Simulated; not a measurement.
## ZnCd$_{3}$Te$_{4}$ (P-43m) at 2 levels of theory

One geometry, relaxed with PBE; plane waves with PAW potentials, scalar-relativistic unless the row names spin-orbit coupling. No spin polarisation but for the spin–orbit row. Gaps are the least over mesh and band path; pressure is positive in compression.

```cif
data_structure
_symmetry_space_group_name_H-M 'P 1'
_symmetry_Int_Tables_number 1
_cell_length_a 6.5074
_cell_length_b 6.5074
_cell_length_c 6.5074
_cell_angle_alpha 90.000
_cell_angle_beta 90.000
_cell_angle_gamma 90.000
_cell_volume 275.56
loop_
_atom_site_label
_atom_site_type_symbol
_atom_site_fract_x
_atom_site_fract_y
_atom_site_fract_z
_atom_site_occupancy
Zn1 Zn 0.00000 0.00000 0.00000 1
Cd1 Cd 0.00000 0.50000 0.50000 1
Cd2 Cd 0.50000 0.00000 0.50000 1
Cd3 Cd 0.50000 0.50000 0.00000 1
Te1 Te 0.76033 0.76033 0.23967 1
Te2 Te 0.76033 0.23967 0.76033 1
Te3 Te 0.23967 0.76033 0.76033 1
Te4 Te 0.23967 0.23967 0.23967 1
```

```csv
level,cutoff (eV),k mesh,gap (eV),pressure (GPa)
PBE,420,4×4×4,0.67,0.0
```

Question: What comes out on the same cell with PBE with spin-orbit coupling?

Answer:
```csv
level,cutoff (eV),k mesh,gap (eV),pressure (GPa)
PBE with spin-orbit coupling,420,4×4×4,0.40,0.0
```

Spin-orbit coupling matters for the bands of heavy elements and enters only rows that name it.

The structure comes from a generated guess; another structure or a mixture of phases may lie lower.

Wall times with 8 atoms in the input, where recorded: PBE cell relaxation, 89 s; PBE single point, 3.8 min; PBE single point with spin-orbit coupling, 13 min. They ran on one thread of Intel Xeon at 2.7 GHz. Launch command: `dft run input.yaml --threads 1 --pin off --max-ram 2560MiB --backend cpu --events-out ev --progress --plain --runs-dir out`. This isn't a like-for-like benchmark. The hosts were shared, and the program was a development build.
